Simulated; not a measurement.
The elements of this relaxed trial crystal are hidden behind letters.

```
lattice vectors (Å)
   5.9793    0.0000    0.0000
   0.0000    5.9793    0.0000
   0.0000    0.0000    5.9793
fractional positions
X 0.0000 0.5000 0.5000
X 0.5000 0.0000 0.5000
X 0.5000 0.5000 0.0000
Z 0.0000 0.0000 0.0000
Q 0.7705 0.7705 0.2295
Q 0.7705 0.2295 0.7705
Q 0.2295 0.7705 0.7705
Q 0.2295 0.2295 0.2295
```

The calculation used an electronic-structure code, DFT PBE, scalar-relativistic, plane waves, PAW. The final run on the 8-atom cell used 420 eV, a Γ-centred 6×6×6 mesh, 0.10 eV smearing and no spin polarisation.

- Space group: P-43m (No. 215)
- Conventional cell: a = 5.979 Å
- Volume per atom: 26.72 Å³
- Density: 5.49 g/cm³
- Energy over the elements: +0.06 eV/atom
- Gap on the 6×6×6 mesh of the 8-atom cell: 0 eV (the bands meet within 0.015 eV)

Energies are uncorrected and count from the elements' standard states at the same level.

Task: X is a p-block element of period 4, Z is a p-block element of period 2 and Q is a p-block element of period 5. Which elements are they?

Result: X = Ga, Z = B, Q = Sb, so the formula is Ga3BSb4. Density times volume gives a mean mass of 5.49 × 26.72/1.6605 = 88.3 u per atom, and this set has 88.4 u. Ga has 4 Sb at 2.67 Å; B is surrounded by 4 Sb at 2.38 Å; Sb has 1 B at 2.38 Å and 3 Ga at 2.67 Å. Other sets within the hints have nearly the same mass, so mass alone doesn't settle it; this one was computed.

These runs have no spin–orbit coupling, which can matter for Sb. The zero gap may come from the functional, which often closes small gaps, or the cell may be a true semimetal. Symmetry constrained the relaxation, so the result can be a saddle point.

Wall times with 8 atoms in the input, where recorded: PBE single point, 4.5 s; PBE cell relaxation (2 runs), 28 to 47 s each. They ran on one thread of Intel Xeon 6975P-C (Granite Rapids). Launch command: `dft run input.yaml --threads 1 --pin off --max-ram 2560MiB --backend cpu --events-out ev --progress --plain --runs-dir out`. This isn't a like-for-like benchmark. The hosts were shared with other jobs. The program was a development build.
